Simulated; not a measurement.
An input:

```yaml
crystal:
  lattice:
    - [2.4583936733, 0.0, 0.0]
    - [-1.2291968366, 2.1290313736, 0.0]
    - [0.0, 0.0, 3.9606917934]
  atoms:
    - { symbol: Co, position: [0.3333333333, 0.6666666667, 0.25] }
    - { symbol: Co, position: [0.6666666667, 0.3333333333, 0.75] }
hamiltonian:
  xc: pbe
  pseudopotentials:
    kind: paw
    paw:
      Co: "pseudopotentials/Co.paw"
basis:
  ecutwfc: 420
  fft_grid_basis: typed
kpoints:
  mp_grid: { grid: [15, 15, 8], shift: [0, 0, 0] }
magnetization:
  spin_polarized: false
scf:
  occupations: { method: gaussian, width: 0.03 }
  lower_state_search: "off"
output:
  stress: true
  write_density: true
  write_potential: true
  elf: true
  volumetric_format: npy
```

and its output:

```
Engine: dft, x86_64-unknown-linux-gnu
Pseudopotentials: kind: paw
Pseudopotential: Co, paw, valence charge 17, recommended cutoff 420 eV (normal) 
Functional definition: PBE
  parameter kappa = 0.804
  parameter beta = 0.06672455060314922
  exchange = pbe_x(kappa = kappa, mu = beta*pi^2/3)
  correlation = pbe_c(beta = beta)
Crystal: 2 atoms, lattice volume = 20.730 Å³
Basis set: ecut = 420 eV, 391 PW (Γ)
Bands: 21, of which v1, the nominal top of the filled ones, is band 17 counted from 1 (16 counted from 0)
Symmetry: 24 space group operations
Space group: P63/mmc (ITA 194), of the structure as read, at distance tolerance 2.7e-5 Å
k-points: 135 of 1800
Non-local potential: Co, projectors of the file, l = 0: 3, l = 1: 2, l = 2: 3, l = 3: 1
PAW form: soft (Blöchl's): semilocal exchange-correlation on the pseudo side does not see the compensation charge
PAW one-centre angular grid: Co, 590 points (default); XC on 64 Gauss nodes
Initial density: superposition of atomic densities (neutral atoms: chi_scale 0, normalization atom), corrected by the library's trained network
Initial wavefunctions: pseudopotential atomic-orbital guess
Functional: x = pbe(κ = 0.804, μ = 0.2195149727645171), c = pbe(β = 0.06672455060314922)
SCF iter   1: F=—  HF=-10251.868248 eV  |F-HF|=—  |Δ(HF+E_count)|=         —  Δρ=6.17e-3  dr2=2.18e-3  ethr=1.77e-3  ⟨swp⟩=5.1  Hψ=10977  notcnv=0
SCF iter   2: F=—  HF=-10251.868982 eV  |F-HF|=—  |Δ(HF+E_count)|=   7.35e-4  Δρ=3.23e-3  dr2=5.67e-4  ethr=6.42e-6  ⟨swp⟩=2.0  Hψ=5553  notcnv=0  defer=3
SCF iter   3: F=—  HF=-10251.869145 eV  |F-HF|=—  |Δ(HF+E_count)|=   1.62e-4  Δρ=6.14e-4  dr2=2.41e-5  ethr=1.67e-6  ⟨swp⟩=2.5  Hψ=3774  notcnv=0  defer=3
SCF iter   4: F=—  HF=-10251.869137 eV  |F-HF|=—  |Δ(HF+E_count)|=   8.27e-6  Δρ=1.76e-4  dr2=1.41e-6  ethr=7.09e-8  ⟨swp⟩=2.3  Hψ=4747  notcnv=0  defer=3
SCF iter   5: F=—  HF=-10251.869137 eV  |F-HF|=—  |Δ(HF+E_count)|=   3.06e-7  Δρ=4.62e-5  dr2=1.56e-7  ethr=4.16e-9  ⟨swp⟩=2.1  Hψ=4108  notcnv=0  defer=3
SCF iter   6: F=-10251.869137 eV  HF=-10251.869137 eV  |F-HF|=1.13e-8  |Δ(HF+E_count)|=   4.30e-8  Δρ=1.21e-5  dr2=1.16e-8  ethr=2.94e-10  ⟨swp⟩=9.0  Hψ=19464  notcnv=0
SCF 1 converged in 6 iterations: F = -10251.869137 eV  dr2 = 1.16e-8
SCF converged after 6 iterations
Free energy (F): -10251.869137 eV
Harris-Foulkes:  -10251.869137 eV  (|F-HF|=1.13e-8)
Internal energy: -10251.866550 eV  (E = F + TS)
E sigma→0 (E₀):  -10251.867843 eV
Entropy (-TS):   -0.002587 eV (-1.293 meV/atom)
Fermi energy:    19.714030 eV
--- Per-component energies (eV) ---
  E_band       = -455.867839
  E_kinetic    = 910.899788
  E_local      = -5530.784542  (includes V_loc(G=0)·N_el)
  E_nonlocal   = 905.114929
  E_hartree    = 2322.764691
  E_xc         = -319.232556
  E_vxc        = -412.050767  (∫ρ·V_xc dr)
  E_paw        = -3028.319500  (= ΣΔE_a)
  E_vpaw       = -974.586421  (= ΣTr[D̂ρ^β])
  E_aug_tail   = 0.000155  (compensation charges beyond the density's cutoff)
  E_ewald      = -5512.309516
  E_smearing   = -0.002587  (= −TS)
  E_closure    = -0.000000  (closes the sum)
  Σ components = -10251.869137   (vs F -10251.869137, Δ=0.00e0)
--- Stress (GPa, compression-positive) ---
       -1.087584      -0.000000       0.000000
        0.000000      -1.087584      -0.000000
        0.000000      -0.000000      -1.083231
  P = ⅓ Tr σ = -1.0861 GPa (-10.861 kbar)
--- Band table (eV; the first three rows and the last of 135) ---
  k-point 0: bands = ["-75.4699", "-75.3973", "-38.9415", "-38.5665", "-38.5665", "-38.5362", "-38.5077", "-38.5077", "10.4374", "14.7558", "17.7736", "17.8015", "17.8015", "18.1716", "18.1716", "18.5416", "18.5416", "19.5437", "19.8042", "19.8042", "26.9463"]
  k-point 1: bands = ["-75.4672", "-75.4001", "-38.9263", "-38.5642", "-38.5642", "-38.5519", "-38.5099", "-38.5099", "10.6023", "14.6954", "17.7234", "17.7518", "17.7518", "18.1203", "18.1203", "18.6561", "18.6561", "19.0200", "19.7971", "19.7971", "27.8138"]
  k-point 2: bands = ["-75.4593", "-75.4080", "-38.8830", "-38.5965", "-38.5579", "-38.5579", "-38.5163", "-38.5163", "11.0858", "14.4230", "17.5884", "17.6796", "17.6796", "17.9922", "17.9922", "18.0641", "18.9121", "18.9121", "19.7569", "19.7569", "29.8802"]
  k-point 134: bands = ["-75.3854", "-75.3854", "-38.8347", "-38.8347", "-38.7351", "-38.7351", "-38.5971", "-38.5971", "16.2914", "16.2914", "16.3401", "16.3401", "17.2333", "17.2333", "18.5879", "18.5879", "19.8416", "19.8416", "25.8873", "25.8873", "27.5881"]
```

Command:

```sh
dft run input.yaml --threads 1 --pin off --max-ram 3584MiB --backend cpu --events-out ev --progress --plain --runs-dir out
```

On 1 thread of Intel(R) Xeon(R) Platinum 8259CL CPU @ 2.50GHz (Skylake/Cascade Lake) (shared host) this took about 5.5 s of wall time and 5.5 s of CPU time.
